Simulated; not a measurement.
The calculation used DFT PBE, scalar-relativistic, plane waves, PAW. Several structures of CdHg₃S₄ were relaxed, and the powder pattern of one of them was computed from 10° to 70° in 2θ (λ = 1.5406 Å; lines under 1 % are left out).

Cu Kα1 powder pattern (kinematic, no thermal factors).
```tsv
2θ (°)	relative intensity
12.83	2
19.30	1
24.29	44
25.14	3
25.83	36
27.56	100
31.21	2
35.75	24
40.94	1
42.73	38
46.63	40
49.76	6
50.61	35
51.61	19
53.11	3
56.90	6
59.22	4
65.09	15
67.63	5
69.17	16
```

Task: Which structure gives it?
A. Space group P-43m (No. 215), cubic, a = 5.973 Å. Cd has 4 S at 2.57 Å; Hg is surrounded by 4 S at 2.59 Å; S has 1 Cd at 2.57 Å and 3 Hg at 2.59 Å.
B. Space group I-42m (No. 121), tetragonal, a = 5.973 Å, c = 11.948 Å. Cd is surrounded by 4 S at 2.57 Å; Hg on a site of symmetry -42m has 4 S at 2.59 Å; S has 1 Cd at 2.57 Å and 3 Hg at 2.59 Å; 1 more site not described.
C. Space group P3m1 (No. 156), trigonal, a = 4.229 Å, c = 13.784 Å. Cd has 4 S at 2.57–2.58 Å; Hg on its first site has 4 S at 2.59–2.60 Å; around S on its first site lie 4 Hg at 2.59–2.60 Å; 5 more sites not described.

Result: C. Its strongest line, at 2θ = 27.56°, has d = λ/(2 sin θ) = 3.234 Å and is the (1 0 2) reflection of the conventional P3m1 cell with a = 4.229 Å, c = 13.784 Å. The others have their strongest lines at 25.8° (A); 25.8° (B).

The cells needn't be stable.
